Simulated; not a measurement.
## ScWSe2O2: competing structures

All numbers below come from DFT PBE, scalar-relativistic, plane waves, PAW. All cells share a 420 eV cutoff and Γ-centred k meshes spaced at most about 0.3 Å⁻¹ (about 0.25 or finer for metals, 2π included). Spin is collinear in cells that carry moments; the others ran without spin or lost their moments.

Energies over the elements count from the elements' standard structures at the same level (O₂ as a molecule), with no fitted energy shifts.

Temperature and zero-point effects are left out. The comparison covers the computed candidates alone. The k mesh leaves some 4 meV/atom of noise in the energy of each metallic cell. Weakly bound directions are ill-defined at this level, which has no dispersion term (P3m1), and this can change margins and order among such cells. Spin–orbit coupling, which can matter for W, is left out. In Fmm2, I4/mmm, Pmm2 an odd number of electrons in the primitive cell allows no gap without spin; a larger cell or a magnetic state could open one. A magnetic state wasn't ruled out in cells without spin, among them Fmm2, I4/mmm, Pmm2. The reference form of Se is held partly by dispersion forces, which this level lacks. The magnetic state reached may not be the lowest.

Invented guesses were relaxed alike, and ends that match in structure, energy and magnetic state were merged. ΔE counts from the first row. Coordination counts O or Se atoms around Sc and W (for each partner element, those within 1.25 times its shortest distance or 1.15 times the sum of covalent radii, where it is the nearest in units of that sum or under 1.3; a plus sign parts groups by distance over the sum of covalent radii).

```csv
#,reached from,type and space group,atoms,Å³/atom,coordination,ΔE (meV/atom),gap on mesh (eV),moments
1,random cell,Fmm2 (No. 42),6,20.0,"Sc 6, W 4",0,0.00,none
2,MoWSe2S2 type (P3m1),P3m1 (No. 156),6,26.1,"Sc 6, W 6",105,0.00,"parallel, 0.5 μB"
3,random cell,I4/mmm (No. 139),6,18.3,"Sc 6, W 2+4",112,0.00,none
4,Dy2ZnCuSi2 type (Pmm2),Pmm2 (No. 25),6,15.4,"Sc 7, W 7",228,0.00,none
```

The lowest: Space group Fmm2 (No. 42), orthorhombic, a = 7.337 Å, b = 7.622 Å, c = 8.563 Å. Around Sc lie 2 O at 2.05 Å, 2 Se at 2.72 Å, 2 Se at 3.02 Å and 1 W at 3.30 Å; around W lie 2 O at 1.81 Å, 2 Se at 2.38 Å and 1 Sc at 3.30 Å; Se has 1 W at 2.38 Å, 1 Sc at 2.72 Å and 1 Sc at 3.02 Å; around O lie 1 W at 1.81 Å and 1 Sc at 2.05 Å. Its energy over the elements is −1.56 eV/atom. It lies below the elements, which doesn't yet make it stable against other compounds or structures. An observed structure of this formula, if there is one, may be missing.

```cif
data_structure
_symmetry_space_group_name_H-M 'Fmm2'
_symmetry_Int_Tables_number 42
_cell_length_a 7.3366
_cell_length_b 7.6222
_cell_length_c 8.5626
_cell_angle_alpha 90.000
_cell_angle_beta 90.000
_cell_angle_gamma 90.000
_cell_volume 478.83
loop_
_atom_site_label
_atom_site_type_symbol
_atom_site_symmetry_multiplicity
_atom_site_Wyckoff_symbol
_atom_site_fract_x
_atom_site_fract_y
_atom_site_fract_z
_atom_site_occupancy
Sc1 Sc 4 a 0.50000 0.00000 0.56192 1
W1 W 4 a 0.50000 0.00000 0.94786 1
Se1 Se 8 c 0.50000 0.74629 0.78528 1
O1 O 8 d 0.77792 0.00000 0.54063 1
```

The second: Space group P3m1 (No. 156), trigonal, a = 3.266 Å, c = 16.952 Å. Sc is surrounded by 6 O at 2.15 Å; around W lie 6 Se at 2.54 Å; Se on its first site has 3 W at 2.54 Å; around O on its first site lie 1 O at 2.07 Å and 3 Sc at 2.15 Å; 2 more sites not described. Counting O or Se atoms around Sc and W, the first has Sc 6, W 4 and the second has Sc 6, W 6. Cells relaxed within their symmetry can be saddle points.

```
CELL_PARAMETERS angstrom
3.26613 0.00000 0.00000
-1.63307 2.82855 0.00000
0.00000 0.00000 16.95206
ATOMIC_POSITIONS crystal
Sc 0.33333 0.66667 0.47872
W 0.00000 0.00000 0.12353
Se 0.33333 0.66667 0.02326
Se 0.33333 0.66667 0.22362
O 0.00000 0.00000 0.53924
O 0.00000 0.00000 0.41724
```

Some structure types and database cells were kept out of the candidates from the start, so a known form may be missing.
